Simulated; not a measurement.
This run works on a generated trial structure, not on a known crystal.

Input and command of a plane-wave DFT calculation:

```yaml
crystal:
  lattice:
    - [-2.0547762, 2.0547762, 8.6901015314]
    - [2.0547762, -2.0547762, 8.6901015314]
    - [2.0547762, 2.0547762, -8.6901015314]
  atoms:
    - { symbol: Sm, position: [0.1612412526, 0.1612412526, 0.0] }
    - { symbol: Sm, position: [0.8387587474, 0.8387587474, 0.0] }
    - { symbol: Al, position: [0.5957043694, 0.5957043694, 0.0] }
    - { symbol: Al, position: [0.4042956306, 0.4042956306, 0.0] }
    - { symbol: Al, position: [0.5, 0.0, 0.5] }
    - { symbol: Al, position: [0.0, 0.5, 0.5] }
    - { symbol: F, position: [0.75, 0.25, 0.5] }
    - { symbol: F, position: [0.25, 0.75, 0.5] }
basis:
  ecutwfc: 690
kpoints:
  mp_grid: { grid: [10, 10, 10] }
hamiltonian:
  xc: pbe
  pseudopotentials:
    kind: paw
    paw: { Sm: "pseudopotentials/pbe/nc/lanthanide_3plus/Sm.nc.paw" }
scf:
  occupations: { method: gaussian, width: 0.1 }
  n_extra_bands: 20
output:
  forces: true
  stress: true
  eigenvalues: true
  populations: true
  dos: { projected: true, de: 0.02, nscf_kmesh: { grid: [12, 12, 12] } }
  bader: false
  write_density: true
  write_potential: true
  elf: true
  volumetric_format: npy
```

```bash
dft run input.yaml --threads 1 --pin off --max-ram 2816MiB --backend cpu --events-out ev --progress --plain --runs-dir out
```

Processor: Intel(R) Xeon(R) Platinum 8375C CPU @ 2.90GHz (Ice Lake), 1 thread, on a host shared with other jobs.

Task: How long does it run, and how much memory does it take?

Result: About 3 min, peak memory 1.6 GiB. It solves 44 bands at 102 k points (after reduction by symmetry) with about 6005 plane waves, in 12 SCF iterations.

With its 4f electrons in the core of a norm-conserving potential, the lanthanide is trivalent by construction, without f bands, f moments or other valences.
